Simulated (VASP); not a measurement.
# C₂H₄O: self-consistent run

C₂H₄O, molecule in box, 7 atoms in the cell. LDA; PAW potentials C, O, H (LDA set).

What the run is for: forces.

## Input

INCAR:
```
GGA = CA ; ISMEAR = 0
SIGMA = 0.03 ; LWAVE = F
LCHARG = F ; ISIF = 0
PREC = Accurate ; LASPH = T
LREAL = F ; ALGO = Normal
EDIFF = 1E-6 ; NELM = 120
GGA_COMPAT = F ; ENCUT = 720
EFERMI = MIDGAP ; NELMDL = -8
```

KPOINTS:
```
k-points
0
Gamma
  1 1 1
```

POSCAR:
```
H4C2O
1.0
   12.0000000000      0.0000000000      0.0000000000
    0.0000000000     11.0000000000      0.0000000000
    0.0000000000      0.0000000000     12.0000000000
C O H
2 1 4
Direct
    0.4433000000      0.4590318200      0.4765416700
    0.5478416700      0.4987681800      0.5266000000
    0.4653500000      0.5838954500      0.4946583300
    0.4420750000      0.4306863600      0.3897750000
    0.3788083300      0.4199227300      0.5290916700
    0.5600916700      0.4888227300      0.6158916700
    0.6233583300      0.4995863600      0.4807416700
```

Commands:
```
cat potpaw_LDA.64/C/POTCAR potpaw_LDA.64/O/POTCAR potpaw_LDA.64/H/POTCAR > POTCAR
mpirun -np 1 vasp_gam > vasp.out
```

## Result

- Gap on the mesh (eV): 5.891
- Fermi level (eV): -3.283

Levels at the zone centre (eV from the valence top there):

| 1 | 2 | 3 |
|---|---|---|
| -1.467 | 0.000 | 5.891 |

The largest force is 1.340 eV/A.

VASP 6.6.1 took 120 s on 1 core (Intel Xeon Platinum 8259CL @ 2.50GHz (Skylake/Cascade Lake)), a shared host.
